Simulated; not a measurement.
# Two states of VIO

```yaml
crystal:
  lattice:
    - [4.10953, 0.00364, -0.00091]
    - [0.00326, 3.67480, 0.00169]
    - [-0.00204, 0.00421, 9.15523]
  atoms:
    - { symbol: V, position: [0.25276, 0.30152, 0.09541] }
    - { symbol: V, position: [0.76682, 0.69884, 0.88768] }
    - { symbol: O, position: [0.26270, 0.76873, 0.93910] }
    - { symbol: O, position: [0.75720, 0.24374, 0.03294] }
    - { symbol: I, position: [0.25548, 0.75498, 0.30988] }
    - { symbol: I, position: [0.76460, 0.20704, 0.68202] }
```

Single point with r2SCAN, with U_eff = 1.56 eV on V d (all-electron-ortho-atomic projectors). Cutoff 500 eV, PAW datasets, 5×5×2 (shifted by 0, 0, 0.5 steps) k mesh, fermi-dirac filling (width 0.1 eV).

State A: V1 up, V2 up (collinear spin). State B: V1 down, V2 up (collinear spin).

Problem. Compare the two self-consistent states.

Solution. They are level within 1 meV an atom.

| state | free energy (meV/atom) | largest moment in a small sphere (μB) | net moment (μB/cell) | gap on mesh (eV) | pressure (GPa) | largest force (eV/Å) |
| --- | --- | --- | --- | --- | --- | --- |
| A | 0.9 | 1.70 | 4.00 | 0.77 | -5.8 | 2.96 |
| B | 0.0 | 1.67 | 0.00 | 0.87 | -5.9 | 2.98 |

Origin: a cell with some sites substituted, so it need not be a known compound. Caveats: an odd or shifted mesh can miss the band edges, so this level's true gap may be smaller; no spin-orbit coupling, which can shift this gap by tenths of an eV; atoms or cell far from equilibrium.

Cost: of two timed runs behind this (inputs of 6 atoms), the shorter took 4.1 min of wall time and the longer 4.6 min, on one thread (processor not recorded). The program was a development build.
